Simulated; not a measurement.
**Zr started on a Si site in α-quartz SiO2, 72 atoms, charge −1**

All numbers come from an electronic-structure code (PAW, plane waves, no spin–orbit coupling) at the single k point (¼, ¼, ¼) without its symmetry partners. The atoms were relaxed with PBEsol in a fixed cell; other functionals are single points on those atoms unless said otherwise. The valence top and gap of the host come from its small cell on a dense mesh, with the band extrema sought between the mesh points, lined up by the mean potential, PBEsol gap 5.72 eV, HSE06 gap 7.67 eV. The charge correction uses an assumed dielectric constant of 4.5.

Cell: a = 9.902 Å, b = 9.902 Å, c = 10.886 Å, α = 90.00°, β = 90.00°, γ = 120.00°.

Nearest atoms after relaxation, from the placed atom (for vacancies from the middle of the vacant sites): O at 2.00 Å, O at 2.00 Å, O at 2.01 Å, O at 2.01 Å, Si at 3.18 Å, Si at 3.18 Å, Si at 3.20 Å, Si at 3.21 Å.

Chemical potentials μ are those of reference phases of the elements at zero temperature by the same functional (the usual solids, diamond for C, grey Sn, and the molecules H2, N2, O2, F2, Cl2, Br2 and S8).

| functional | E(defect) − E(host) − Σ nμ + q·E_VBM (eV) | monopole (eV) | alignment (eV) | formation energy at E_F = VBM (eV) | moment (μB) | wall time, shared host |
| --- | --- | --- | --- | --- | --- | --- |
| PBEsol | 5.59 | 0.47 | -0.22 | 5.84 | 1.0 | 46 s on NVIDIA H100 (relaxation) |

Question: Estimate the formation energy and moment that HSE06 gives on these atoms.

Answer: 7.10 eV at E_F = VBM (6.84 eV before the monopole term 0.47 eV and the alignment -0.21 eV), moment 1.0 μB.

HSE06 one-electron levels near the gap (the ten most localised at most), from the host's valence top, not corrected for the charge's images:

```csv
level (eV),spin,filling,atoms sharing it,element of the atom with most weight
6.09,up,1.00,2.7,Zr
```

All elements are taken at their own reference at once; growth conditions shift these energies, within the limits that competing phases set.

One k point and a cell of this size can leave errors of several tenths of an eV in such numbers.
